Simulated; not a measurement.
The calculation used DFT PBE, scalar-relativistic, plane waves, PAW. All cells share a 420 eV cutoff and Γ-centred k meshes spaced at most about 0.3 Å⁻¹ (about 0.25 or finer for metals, 2π included). No spin polarisation.

All energies are static (0 K, no zero-point motion).

Two relaxed structures of Ca3Sc:

A.

```xyz
4
Lattice="0.0000 4.1606 4.1606 4.1606 0.0000 4.1606 4.1606 4.1606 0.0000" Properties=species:S:1:pos:R:3 pbc="T T T"
Ca    4.1606    4.1606    4.1606
Ca    2.0803    2.0803    2.0803
Ca    6.2409    6.2409    6.2409
Sc    0.0000    0.0000    0.0000
```

B.

```xyz
8
Lattice="7.4511 0.0000 0.0000 -3.7255 6.4528 0.0000 0.0000 0.0000 6.1034" Properties=species:S:1:pos:R:3 pbc="T T T"
Ca    3.7255    4.2352    1.5258
Ca   -1.8050    5.3440    4.5775
Ca    1.9205    1.1088    1.5258
Ca    0.0000    2.2176    4.5775
Ca    5.5306    1.1088    1.5258
Ca    1.8050    5.3440    4.5775
Sc    0.0000    4.3019    1.5258
Sc    3.7255    2.1509    4.5775
```

Problem. Which would you expect to be lower, and how large is the difference?

Solution. They are level within the accuracy (4 meV/atom apart, with B the lower in these runs). A has the BiF3 (D0_3) type, space group Fm-3m (No. 225), 36.0 Å³/atom and no gap on its mesh; B has the Ni3Sn (D0_19) type, space group P6_3/mmc (No. 194), 36.7 Å³/atom and no gap. Counting all near atoms (those within 1.25 times the shortest distance at each site; a plus sign parts nearer from farther groups), A has Ca 8+6, Sc 8+6 and B has Ca 12, Sc 12. Even the lower one lies +0.20 eV/atom against the reference forms of the elements (uncorrected), so neither is stable at this level. Both come from invented guesses.

For metals, differences of a few meV/atom aren't resolved. Cells relaxed within their symmetry can be saddle points.
